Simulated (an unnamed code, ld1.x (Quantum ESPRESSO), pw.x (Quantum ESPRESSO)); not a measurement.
# From atom to crystal: PAW potential for hydrogen (H)

ld1.x (Quantum ESPRESSO) 7.5 input, shortened:

```
&input
   title='H', zed=1., rel=1, dft='PBE', iswitch=3,
   config='1s1 2p-2'
 /
 &inputp
   pseudotype=3, lpaw=.true., tm=.true., lloc=-1, rcloc=1.10,
   nlcc=.false.,
   which_augfun='BESSEL', rmatch_augfun=0.85
 /
3
1S  1  0   1.00   0.00  1.20  1.40  0.0
1S  1  0   0.00   0.80  1.20  1.40  0.0
2P  2  1  -2.00   0.40  1.20  1.55  0.0
 &test
   configts(1)='1s1'
 /
```

Crystal test: sc H in pw.x 7.5, no spin, 18³ k-points, Fermi–Dirac smearing 0.01 Ry, cutoffs 40/320 Ry. The reference is all-electron LAPW (unnamed code) with the same functional, mesh and smearing; V0 and B0 come from Birch–Murnaghan fits to the pressures at five volumes. Errors are pseudo minus all-electron; Δ is the rms difference of the E(V) curves that follow from these fits, minima aligned, over ±6 % about the mean V0. Mesh and smearing are coarse, so the numbers serve the comparison and aren't converged zero-temperature values; the lattice is a test structure that the element need not adopt.

```tsv
V (Å³/atom)	P all-electron (GPa)	P pseudo (GPa)
2.904	6.98	7.23
2.981	3.90	4.13
3.057	1.13	1.35
3.133	-1.36	-1.16
3.210	-3.61	-3.42
```

All-electron: a0 = 1.457 Å (V0 = 3.09 Å³/atom), B0 = 101.5 GPa.

Pseudopotential: mean pressure error (GPa): +0.22; a0 (Å): 1.458; a0 error (%): +0.07; B0 error (%): -0.1; Δ (meV/atom): 0.1. The largest radius (1.55 bohr) exceeds half the bond length (1.37 bohr), so the spheres overlap, which is one possible source of error among others.

Question: At the middle volume, how do free energy and pressure move when the wave cutoff is lowered (ecutrho held at 320 Ry)?

Answer:

```tsv
cutoff (Ry)	shift of F (meV/atom)	shift of P (GPa)
18	+16.8	-3.26
24	+2.2	-0.74
32	+0.1	+0.00
```

The run at the middle volume (220 k-points, 5 iterations) took about 1.4 s on one core of a shared host (Neoverse-V1, 32 threads, 247 GiB, load 49).
